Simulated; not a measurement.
Computed with DFT PBE, scalar-relativistic, plane waves, PAW. All cells share a 420 eV cutoff and Γ-centred k meshes spaced at most about 0.3 Å⁻¹ (about 0.25 or finer for metals, 2π included). No spin polarisation.

These are static total energies at zero pressure.

Question: Order these relaxed structures of Ge5P by energy, lowest first, with the energy over the lowest of them.
A.

```
CELL_PARAMETERS angstrom
3.67612 0.00000 0.00000
-1.83806 3.18361 0.00000
0.00000 0.00000 10.38146
ATOMIC_POSITIONS crystal
Ge 0.66667 0.33333 0.84972
Ge 0.00000 0.00000 0.65019
Ge 0.66667 0.33333 0.50000
Ge 0.00000 0.00000 0.34981
Ge 0.66667 0.33333 0.15028
P 0.00000 0.00000 0.00000
```

B.

```
CELL_PARAMETERS angstrom
0.00000 3.88963 3.88963
3.88963 0.00000 3.88963
3.88963 3.88963 0.00000
ATOMIC_POSITIONS crystal
Ge 0.50000 0.50000 0.50000
Ge 0.62570 0.12477 0.12477
Ge 0.12477 0.62570 0.12477
Ge 0.12477 0.12477 0.62570
Ge 0.12477 0.12477 0.12477
P 0.75000 0.75000 0.75000
```

C.

```
CELL_PARAMETERS angstrom
-3.65299 3.65299 2.60057
3.65299 -3.65299 2.60057
3.65299 3.65299 -2.60057
ATOMIC_POSITIONS crystal
Ge 0.75669 0.75669 0.51337
Ge 0.24331 0.24331 0.48663
Ge 0.75669 0.24331 0.00000
Ge 0.24331 0.75669 0.00000
Ge 0.50000 0.50000 0.00000
P 0.00000 0.00000 0.00000
```

Answer: A (0 meV/atom), C (199 meV/atom), B (301 meV/atom). Forms: A P-6m2; C I4/mmm; B F-43m. Counting Ge atoms around P (those within 1.25 times the shortest such distance or 1.15 times the sum of covalent radii, 1.27 where that leaves under three; the shortest distance is added where it exceeds 1.18 times the sum of covalent radii): A has P 6; C has P 6; B has P 16 from 3.2 Å. A holds Ge–Ge nets (shortest 2.63 Å); C holds Ge–Ge bonds in all directions (shortest 2.60 Å) (bonds between like non-metal atoms; other contacts aren't counted). All come from invented guesses. Even the lowest of the cells shown lies +0.27 eV/atom against the elements.

Cells relaxed within their symmetry can be saddle points. Some structure types and database cells were kept out of the candidates from the start, so a known form may be missing.
